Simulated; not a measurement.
A relaxation of cell and atoms of InSb as a honeycomb monolayer with the program, at the level HSE06. It starts from the r2SCAN minimum.

input.yaml:
```yaml
crystal:
  lattice:
    - [4.6304323919, 0.0, 0.0]
    - [-2.3152161959, 4.0100720819, 0.0]
    - [0.0, 0.0, 24.6]
  atoms:
    - { symbol: In, position: [0.3333333333, 0.6666666667, 0.3187163736] }
    - { symbol: Sb, position: [0.6666666667, 0.3333333333, 0.3479502931] }
  periodic: [true, true, false]
kpoints:
  mp_grid: { grid: [6, 6, 1] }
hamiltonian:
  xc: hse06
scf:
  occupations: { method: fermi_dirac, width: 0.02 }
relax:
  f_tol: 0.005
  cell: {}
```

It took 90 s on 1 × NVIDIA H100 80GB HBM3 with 2 threads of AMD EPYC 7R13 Processor (Zen 3), with other jobs on the host; peak host memory 4 GiB.

Main lines of the log:
```
Functional definition: HSE06
Crystal: 2 atoms, lattice volume = 456.782 Å³
Basis set: ecut = 420 eV, 8945 PW (Γ)
Bands: 18, of which v1, the nominal top of the filled ones, is band 14 counted from 1 (13 counted from 0)
Symmetry: 6 space group operations
Space group: P3m1 (ITA 156)
k-points: 7 of 36 (time reversal used)
Exchange kernel: α = 0.2500, screened, ω = 0.2079 Å⁻¹, Wigner–Seitz truncation, v(0) = 1046.8834 eV·Å³, q-mesh 6×6×1
relax step 1: F+E_penalty+E_count = -12090.02285132 eV  max|allowed force component| = 2.916e-2 eV/Å  Δτ_max = 0.0000 Å  P = -0.081 N/m  Ω = 456.782 Å³
relax step 2: F+E_penalty+E_count = -12090.02297589 eV  max|allowed force component| = 2.294e-2 eV/Å  Δτ_max = 0.0111 Å  P = +0.010 N/m  Ω = 456.286 Å³
relax step 3: F+E_penalty+E_count = -12090.02310861 eV  max|allowed force component| = 8.812e-4 eV/Å  Δτ_max = 0.0053 Å  P = -0.010 N/m  Ω = 456.138 Å³
relax step 4: F+E_penalty+E_count = -12090.02308974 eV  max|allowed force component| = 9.318e-4 eV/Å  Δτ_max = 0.0000 Å  P = -0.010 N/m  Ω = 456.138 Å³  (SCF on a basis re-selected at this cell)
Free energy (F): -12090.023090 eV
Fermi energy:    -4.502218 eV
--- 2D stress c σ (N/m, compression-positive) ---
       -0.010189       0.000000       0.000000
        0.000000      -0.010189       0.000000
        0.000000       0.000000       0.000000
  P = ½ c Tr σ = -0.0102 N/m
--- Relaxed structure (3 steps of the walk, 3 accepted, 1 SCFs on fresh bases) ---
  F+E_penalty+E_count = -12090.02308974 eV   max|allowed force component| = 9.318e-4 eV/Å
  cell:  # Å, volume = 456.1382 Å³
    - [4.627169, 0.000000, 0.000000]
    - [-2.313584, 4.007246, 0.000000]
    - [0.000000, 0.000000, 24.600000]
  atoms:
    - { symbol: In, position: [0.333333, 0.666667, 0.318951] }
    - { symbol: Sb, position: [0.666667, 0.333333, 0.347716] }
```

In 3 steps the area changed by -0.1 %; between the first SCF and the last, each on a basis chosen for its cell, the energy fell by 0.1 meV an atom. At the end: the sheet's in-plane cell has a = 4.627 Å, b = 4.627 Å (γ = 120.0°), and its outermost atoms lie 0.71 Å apart along the normal. In has 3 Sb at 2.76 Å; Sb has 3 In at 2.76 Å.

The structure was generated, not taken from experiment, and needn't be the ground state; spin polarisation is off.
